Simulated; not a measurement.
How far is PAW off for CrN?

```yaml
crystal:
  lattice:
    - [0.00000, 2.07311, 2.07311]
    - [2.07311, 0.00000, 2.07311]
    - [2.07311, 2.07311, 0.00000]
  atoms:
    - { symbol: Cr, position: [0.00000, 0.00000, 0.00000] }
    - { symbol: N, position: [0.50000, 0.50000, 0.50000] }
```

Atom numbers follow the list: Cr1, N2.

Conventional cell: a = 4.146 Å, b = 4.146 Å, c = 4.146 Å, α = 90.00°, β = 90.00°, γ = 90.00°. Cr (atom 1) has 6 N at 2.07 Å as nearest neighbours. N (atom 2) is surrounded by 6 Cr at 2.07 Å.

The cell was built from the rocksalt type and relaxed in the same program, and has space group Fm-3m; it needn't be a known or the stable phase.

The magnetic state is the one reached from the start moments; no search over orders was made, so it needn't be the ground state.

Levels of theory: DFT, LDA, PAW with the program's default frozen-core files, scalar-relativistic; DFT, LDA, all-electron LAPW, scalar-relativistic.

For PAW: a Γ-centred 13×13×13 k mesh, Fermi–Dirac smearing of 0.08 eV, cutoff 420 eV, spin-polarised from start moments Cr1 3 μB; the PAW files were made with PBE, and the program remakes their frozen cores for this functional. LAPW targets a basis error of 1 meV/atom. The runs share mesh, smearing and spin set-up. Plane-wave (PAW) pressures include the program's estimate of the Pulay term.

Stress and pressure are positive in compression.

Levels count from the Fermi level.

```tsv
quantity	PAW	LAPW
pressure (GPa)	-25.40	-25.33
moment of the cell (μB)	1.996	1.996
highest filled spin-up level at L (eV)	-0.627	-0.625
lowest empty spin-up level at L (eV)	0.327	0.329
highest filled spin-up level at X (eV)	-0.166	-0.167
lowest empty spin-up level at X (eV)	1.366	1.375
highest filled spin-up level at K (eV)	-0.441	-0.442
lowest empty spin-up level at K (eV)	0.079	0.078
```

PAW's pressure differs from the LAPW value by -0.07 GPa.

Time and hardware: of two timed runs behind this (inputs of 2 atoms), the shorter took 7.5 s of wall time and the longer 30 s, on one thread (processor not recorded). The program was a development build.
